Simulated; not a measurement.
# Quadrupolar parameters in BaTiO₃

The cell is a structure deposited in the COD, ions relaxed with PBE at fixed cell.

```
CELL_PARAMETERS angstrom
3.99980 0.00000 0.00000
0.00000 3.99980 0.00000
0.00000 0.00000 4.01800
ATOMIC_POSITIONS crystal
Ba 0.00000 0.00000 0.99703
Ti 0.50000 0.50000 0.48265
O 0.50000 0.50000 0.02227
O 0.50000 0.00000 0.51302
O 0.00000 0.50000 0.51302
```

Sites (sets of like atoms) are named by element and the number of their first atom in this list.

The numbers come from a DFT calculation (PBEsol, plane waves and PAW, scalar-relativistic, 420 eV cutoff, Γ-centred 8×8×8 k-points, Fermi–Dirac smearing 0.02 eV).

V_zz is the principal component of the electric field gradient with the largest magnitude, η = (V_xx − V_yy)/V_zz and C_Q = eQV_zz/h.

Ba-137: I = 3/2, Q = 236.0 mb; ⁴⁹Ti: I = 7/2, Q = 247.0 mb; ¹⁷O: I = 5/2, Q = -25.58 mb. Nuclear quadrupole moments: year-2017 set (Pyykkö).

| site | atoms (order as listed) | first shell | V_zz (10²¹ V/m²) | η | C_Q (MHz) |
| --- | --- | --- | --- | --- | --- |
| Ba | 1 | 12 O at 2.79–2.88 Å | -0.70 | 0.00 | -3.97 |
| Ti | 2 | 6 O at 1.85–2.17 Å | -0.13 | 0.00 | -0.766 |
| O3 | 3 | 2 Ti at 1.85–2.17 Å, angle 180°; also 4 Ba at 2.83 Å | 1.39 | 0.00 | -0.860 |
| O4 | 4, 5 | 2 Ti at 2.00 Å, angle 173°; also 4 Ba at 2.79–2.88 Å | 2.61 | 0.05 | -1.61 |

An axis of threefold or higher order runs through Ba, Ti and O3, so V_zz lies along it and η is zero. At O4 V_zz points along the line of its two bonds (within 1°).

Without spin–orbit coupling (the program notes it for Ba) the gradients can shift by some per cent, and by up to a factor of two, as the program warns.

The run behind this (5 atoms in its input) took 14 s (wall time) on one thread of Intel Xeon Platinum 8488C (Sapphire Rapids), with a peak memory of 0.54 GiB. Command: `dft run input.yaml --threads 1 --pin off --max-ram 3072MiB --backend cpu --events-out ev --progress --plain --runs-dir out`. The host was shared with other jobs. The program was a development build.
